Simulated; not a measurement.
The cell below belongs to a search over invented structures; it isn't taken from experiment.

Input and command of a plane-wave DFT calculation:

```yaml
crystal:
  lattice:
    - [3.3014268328, 0.0, 0.0]
    - [0.0, 3.3014268328, 0.0]
    - [0.0, 0.0, 5.0519994053]
  atoms:
    - { symbol: Ga, position: [0.5, 0.5, 0.5] }
    - { symbol: Bi, position: [0.0, 0.0, 0.0] }
basis:
  ecutwfc: 420
kpoints:
  mp_grid: { grid: [16, 16, 12] }
hamiltonian:
  xc: pbe
scf:
  occupations: { method: gaussian, width: 0.1 }
output:
  forces: true
  stress: true
  eigenvalues: true
relax:
  adjacent_minimum: "off"
  f_tol: 0.01
  max_steps: 80
  cell: { stress_tol: 0.05 }
```

```bash
dft run input.yaml --threads 1 --pin off --max-ram 2560MiB --backend cpu --events-out ev --progress --plain --runs-dir out
```

Processor: Arm Neoverse V2, 1 thread, on a host shared with other jobs.

**Question.** How long does it run, and how much memory does it take?

**Answer.** About 2.3 min, peak memory 0.55 GiB. It solves 18 bands at 315 k points (after reduction by symmetry) with about 1051 plane waves (on the last cell), in 57 SCF iterations over 9 ionic steps.
